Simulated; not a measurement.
input.yaml

```yaml
crystal:
  lattice:
    - [14.0, 0.0, 0.0]
    - [0.0, 14.4, 0.0]
    - [0.0, 0.0, 14.8]
  atoms:
    - { symbol: Pb, position: [0.5, 0.5, 0.5], spin: 2.0 }
  symmetry: { detect: false, time_reversal: true }
hamiltonian:
  xc: pbesol
  pseudopotentials:
    kind: paw
    paw:
      Pb: "pseudopotentials/Pb.paw"
basis:
  ecutwfc: 420
  fft_grid_basis: typed
kpoints:
  mp_grid: { grid: [1, 1, 1], shift: [0, 0, 0] }
magnetization:
  spin_polarized: true
scf:
  occupations: { method: fermi_dirac, width: 0.01 }
```

Terminal output

```
Warning: the record states the generating functional pbe (its physics header spells it `PBE`), which answers neither for hamiltonian.xc's functional nor for the pbesol family's — results may be inconsistent (PPs are generated against a specific XC)
Engine: dft, aarch64-unknown-linux-gnu
Pseudopotentials: kind: paw
Pseudopotential: Pb, paw, valence charge 14, recommended cutoff 420 eV (normal) 
Functional definition: PBEsol
  exchange = pbesol_x
  correlation = pbesol_c
Crystal: 1 atoms, lattice volume = 2983.680 Å³
Basis set: ecut = 420 eV, 58327 PW (Γ)
Bands: 12, of which v1, the nominal top of the filled ones, is band 7 counted from 1 (6 counted from 0)
Symmetry: 1 space group operations
k-points: 1
Non-local potential: Pb, projectors of the file, l = 0: 2, l = 1: 2, l = 2: 2, l = 3: 2
PAW form: soft (Blöchl's): semilocal exchange-correlation on the pseudo side does not see the compensation charge
PAW frozen core: Pb, regenerated for the run's functional, and the local potential with it (the file was generated under x = pbe(κ = 0.804, μ = 0.2195149727645171), c = pbe(β = 0.06672455060314922))
PAW one-centre angular grid: Pb, 590 points (default); XC on 64 Gauss nodes
Initial density: superposition of atomic densities (neutral atoms: chi_scale 0, normalization atom)
Starting moments: Σ|m| = 2 μB on 1 of 1 site
Initial wavefunctions: pseudopotential atomic-orbital guess
Functional: x = pbesol(κ = 0.804, μ = 0.12345679012345678), c = pbesol(β = 0.046)
iter 1 solved again at ethr=2.10e-5 eV; its pass at ethr=3.10e-3 eV (dr2=2.95e-3 eV) is discarded
SCF iter   1: F=—  HF=-11750.990439 eV  |F-HF|=—  |Δ(HF+E_count)|=         —  Δρ=7.07e-3 (↑7.07e-3 ↓7.01e-3)  dr2=3.96e-3  dr2_m=1.36e0  M=2.000 μB ∫|m|=2.000 μB  β_m=0.30  ethr=2.10e-5  ⟨swp⟩=4.5  Hψ=232  notcnv=0  defer=1
eigensolver tolerance schedule calibrated: the retry pair's looser diagonalisation under-reported the residual by θ = 0.26 (0.12/decade); ethr = c·dr2/N_el runs at the constant in force after the calibration composes with the one it found (an armed cap, an earlier calibration), c = 7.2e-2
spin=Collinear: Resta preconditioning applied to the charge; magnetization (m = ρ↑ − ρ↓) channel mixes plain (no charge-response kernel on spin).
SCF iter   2: F=—  HF=-11751.291675 eV  |F-HF|=—  |Δ(HF+E_count)|=   3.01e-1  Δρ=5.07e-3 (↑5.07e-3 ↓5.00e-3)  dr2=1.48e-3  dr2_m=6.94e-1  M=2.000 μB ∫|m|=2.000 μB  β_m=1.00  ethr=2.03e-5  ⟨swp⟩=7.5  Hψ=72  notcnv=0
spin-set hold released at iteration 2 (site moments show no strong build): the magnetisation degrees of freedom join the quasi-Newton model from the next iteration; the mixer history was kept
SCF iter   3: F=—  HF=-11751.509133 eV  |F-HF|=—  |Δ(HF+E_count)|=   2.17e-1  Δρ=2.30e-4 (↑2.30e-4 ↓2.11e-4)  dr2=1.95e-4  dr2_m=1.32e-3  M=2.000 μB ∫|m|=2.000 μB  β_m=0.30  ethr=7.59e-6  ⟨swp⟩=10.5  Hψ=125  notcnv=0  defer=1
SCF iter   4: F=—  HF=-11751.613359 eV  |F-HF|=—  |Δ(HF+E_count)|=   1.04e-1  Δρ=6.61e-5 (↑6.61e-5 ↓5.79e-5)  dr2=1.13e-4  dr2_m=7.95e-5  M=2.000 μB ∫|m|=2.000 μB  β_m=0.44  ethr=1.00e-6  ⟨swp⟩=6.0  Hψ=77  notcnv=0  defer=1
SCF iter   5: F=—  HF=-11751.613522 eV  |F-HF|=—  |Δ(HF+E_count)|=   1.63e-4  Δρ=3.81e-5 (↑3.81e-5 ↓3.37e-5)  dr2=3.01e-5  dr2_m=2.71e-5  M=2.000 μB ∫|m|=2.000 μB  β_m=0.72  ethr=5.77e-7  ⟨swp⟩=3.0  Hψ=40  notcnv=0  defer=2
SCF iter   6: F=—  HF=-11751.613624 eV  |F-HF|=—  |Δ(HF+E_count)|=   1.02e-4  Δρ=3.12e-5 (↑3.12e-5 ↓2.91e-6)  dr2=6.29e-5  dr2_m=6.35e-6  M=2.000 μB ∫|m|=2.000 μB  β_m=0.52  ethr=1.54e-7  ⟨swp⟩=3.5  Hψ=52  notcnv=0  defer=2
SCF iter   7: F=—  HF=-11751.613622 eV  |F-HF|=—  |Δ(HF+E_count)|=   2.70e-6  Δρ=4.47e-6 (↑4.47e-6 ↓1.32e-6)  dr2=1.40e-6  dr2_m=1.58e-7  M=2.000 μB ∫|m|=2.000 μB  β_m=0.52  ethr=1.54e-7  ⟨swp⟩=1.5  Hψ=25  notcnv=0  defer=2
iter 8 met the thresholds in force, and the SCF goes on: an eigenvalue changes by 3.15 meV, over its tolerance of 0.50 meV (output.eigenvalues, Limitations)
SCF iter   8: F=-11751.613622 eV  HF=-11751.613622 eV  |F-HF|=3.17e-8  |Δ(HF+E_count)|=   1.10e-7  Δρ=8.48e-7 (↑8.48e-7 ↓3.76e-7)  dr2=7.06e-8  dr2_m=6.97e-9  M=2.000 μB ∫|m|=2.000 μB  β_m=0.63  ethr=5.13e-10  ⟨swp⟩=1.5  Hψ=59  notcnv=0
iter 9 met the thresholds in force, and the SCF goes on: an eigenvalue changes by 0.57 meV, over its tolerance of 0.50 meV (output.eigenvalues, Limitations)
SCF iter   9: F=-11751.613622 eV  HF=-11751.613622 eV  |F-HF|=2.10e-9  |Δ(HF+E_count)|=   4.37e-8  Δρ=4.18e-7 (↑4.18e-7 ↓8.70e-8)  dr2=1.12e-8  dr2_m=1.10e-9  M=2.000 μB ∫|m|=2.000 μB  β_m=1.00  ethr=3.62e-10  ⟨swp⟩=1.0  Hψ=59  notcnv=0
Mixer restart at iter 9: flushing history
SCF iter  10: F=-11751.613622 eV  HF=-11751.613622 eV  |F-HF|=2.34e-8  |Δ(HF+E_count)|=   8.34e-9  Δρ=1.32e-6 (↑1.32e-6 ↓6.26e-8)  dr2=1.13e-7  dr2_m=1.13e-8  M=2.000 μB ∫|m|=2.000 μB  β_m=1.00  ethr=5.76e-11  ⟨swp⟩=2.5  Hψ=36  notcnv=0  defer=2  κ⁻¹=1.0e0(r=1)
SCF iter  11: F=-11751.613622 eV  HF=-11751.613622 eV  |F-HF|=2.18e-10  |Δ(HF+E_count)|=   4.67e-9  Δρ=1.18e-7 (↑1.18e-7 ↓2.04e-8)  dr2=9.61e-10  dr2_m=9.27e-11  M=2.000 μB ∫|m|=2.000 μB  ethr=5.76e-11  ⟨swp⟩=1.0  Hψ=68  notcnv=0
SCF 1 converged in 11 iterations: F = -11751.613622 eV  dr2 = 9.61e-10
iteration 11: the least curvature of the free energy that was read at this close is 0.559 (0.918 in the run's own bands): not negative
smearing (spin ↑): bands 6 to 8 share 2.000 electrons (bands counted from 0; each is filled to between 0.6665 and 0.6669 of a full level; at each k-point the levels lie within 1.7e-5 eV, against a smearing width of 0.0100 eV). The entropy term TS of this state is 0.0191 eV
SCF converged after 11 iterations
an eigenvalue changed by more than its tolerance at an iteration that met the thresholds in force, so the SCF went on 2 times, its first undamped step at iteration 9: the last check found none over its tolerance
Magnetization: 2.0000 μB (8.0000 up, 6.0000 down)
Absolute magnetization: 2.0229 μB (∫|ρ↑−ρ↓|, with the PAW one-centre terms)
Spin contamination: 0.0012 ħ² per cell (⟨S²⟩ above its minimum at these occupations)
Per-site moments (μB) at R_I (Å): [(1.9998290026133936, 5.775)]
Free energy (F): -11751.613622 eV
Harris-Foulkes:  -11751.613622 eV  (|F-HF|=2.18e-10)
Internal energy: -11751.594526 eV  (E = F + TS)
E sigma→0 (E₀):  -11751.604074 eV
Entropy (-TS):   -0.019095 eV (-19.095 meV/atom)
Fermi energy:    -3.797650 eV
--- Per-component energies (eV) ---
  E_band       = -239.614062
  E_kinetic    = 287.559268
  E_local      = -2868.002208  (includes V_loc(G=0)·N_el)
  E_nonlocal   = 351.792258
  E_hartree    = 1226.351986
  E_xc         = -216.086218
  E_vxc        = -128.755770  (∫ρ·V_xc dr)
  E_paw        = -10255.370079  (= ΣΔE_a)
  E_vpaw       = -334.911640  (= ΣTr[D̂ρ^β])
  E_aug_tail   = 0.000047  (compensation charges beyond the density's cutoff)
  E_ewald      = -277.901696
  E_core_change = 0.062117  (= ΣΔE_core)
  E_smearing   = -0.019095  (= −TS)
  E_closure    = -0.000000  (closes the sum)
  Σ components = -11751.613622   (vs F -11751.613622, Δ=0.00e0)
--- Band table (eV) ---
  k-point 0 ↑: bands = ["-20.9465", "-20.9465", "-20.9464", "-20.9464", "-20.9464", "-12.2642", "-3.8046", "-3.8046", "-3.8046", "-0.5214", "0.4146", "0.4689"]
  k-point 0 ↓: bands = ["-20.7547", "-20.7547", "-20.7546", "-20.7545", "-20.7545", "-11.2356", "-2.5090", "-2.5089", "-2.5087", "0.0462", "0.7139", "0.8091"]
```

Launched by

```sh
dft run input.yaml --threads 4 --pin off --max-ram 8192MiB --backend cpu --events-out ev --progress --plain --runs-dir out
```

On 4 threads of Arm Neoverse V1 (shared host) this took about 10 s of wall time and 38 s of CPU time, with 1.6 GiB at the peak.
